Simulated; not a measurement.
Crystal: NbW.

```xyz
2
Lattice="0.0000 2.6793 2.6793 2.6793 0.0000 2.6793 2.6793 2.6793 0.0000" Properties=species:S:1:pos:R:3 pbc="T T T"
Nb    0.0000    0.0000    0.0000
W     2.6793    2.6793    2.6793
```

The cell was built by a generator and needn't be a form met in nature.

```yaml
Program: an electronic-structure code
Task: relaxation of cell and atoms
Functional: HSE06
Potentials_or_basis: built-in PAW
Cutoff: "420 eV (not typed: the program's choice for these potentials)"
k_mesh: 5 × 5 × 5
Occupations: fermi-dirac, width 0.05 eV
Spin: no spin polarisation
```

At the start: volume 19.23 Å³/atom.

Problem. How do energy, volume and symmetry change on relaxing?

Solution. It ends after 4 steps and the volume is 18.68 Å³/atom (-2.9 %); space group Fm-3m (No. 225, to 0.05 Å).

Step by step:
```csv
step,energy change (eV),largest force (eV/Å),volume (Å³)
1,0.0000,0.0000,38.47
2,-0.0184,0.0000,37.45
3,-0.0185,0.0000,37.36
4,-0.0182,0.0000,37.36
```

Final structure:
```
Nb W
1.0
     0.00000    2.65343    2.65343
     2.65343    0.00000    2.65343
     2.65343    2.65343    0.00000
Nb W
1 1
Direct
  0.00000 0.00000 0.00000
  0.50000 0.50000 0.50000
```

Caveat: the k mesh is coarse (spacing up to 0.41 Å⁻¹), so the values aren't converged, least of all with exact exchange; the plane-wave basis is chosen anew once the cell has moved, so the energies of steps on either side of that aren't comparable; the PAW data sets come from PBE, with cores solved anew for the run's functional, which leaves a small shift of forces and pressure.

The HSE06 cell relaxation behind this (2 atoms in its input) needed 71 s of wall time on 2 threads of Intel Xeon Platinum 8175M (Skylake/Cascade Lake), with a peak memory of 0.9 GiB. The command was `dft run input.yaml --threads 2 --pin off --max-ram 5632MiB --backend cpu --events-out ev --progress --plain --runs-dir out`. The host was shared with other jobs. The program was a development build.
